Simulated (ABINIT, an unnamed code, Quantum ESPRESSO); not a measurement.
## One calculation of TiTe, 3 ways

```
Ti Te
1.0
     0.00000    3.05007    3.05007
     3.05007    0.00000    3.05007
     3.05007    3.05007    0.00000
Ti Te
1 1
Direct
  0.50397 0.49285 0.49996
  0.00399 0.00609 0.00026
```

The cell comes from a database or a generator and needn't be the stable form of this composition.

Atoms were shifted at random by some hundredths of an Å from the given cell, which wasn't relaxed again for these runs.

Alike in all runs: task single point; functional PBE; k mesh 8 × 8 × 8; occupations fermi-dirac, width 0.05 eV; no spin polarisation; no spin-orbit coupling. A missing gap at this level doesn't show that the real crystal is a metal. Pressure is positive in compression and, in plane waves, holds the error of the finite cutoff, which the unnamed code's Pulay term estimates and takes out.

```tsv
program and potentials	plane-wave cutoff (eV)	notes	band gap (eV)	pressure (GPa)	energy over the undisturbed cell (meV/atom)
Quantum ESPRESSO, SSSP 1.3 efficiency PBE	748	9 valence electrons an atom on average	no gap	-10.66	-0.34
ABINIT, JTH PAW PBE v2.0	408	9 valence electrons an atom on average	no gap	-10.46	-0.31
unnamed code, unnamed-code PAW (earlier soft set)	420	14 valence electrons an atom on average	no gap	-10.59	-0.27
```

None finds a gap. The pressure spans -10.66 (Quantum ESPRESSO, SSSP 1.3 efficiency PBE) to -10.46 GPa (ABINIT, JTH PAW PBE v2.0). The cell lies far from this level's equilibrium.

The functional is the same throughout but for its coding, so the spread measures potentials, basis and numerics; runs on potential files found faulty are left out.

Wall time of the runs with 2 atoms in the input: PBE single point in the unnamed code, 18 s on one thread of Intel Xeon at 2.3 GHz. Each time covers all that its run computed. The hosts were shared, so the times are rough. The unnamed code was a development build. Quantum ESPRESSO was version 7.5.
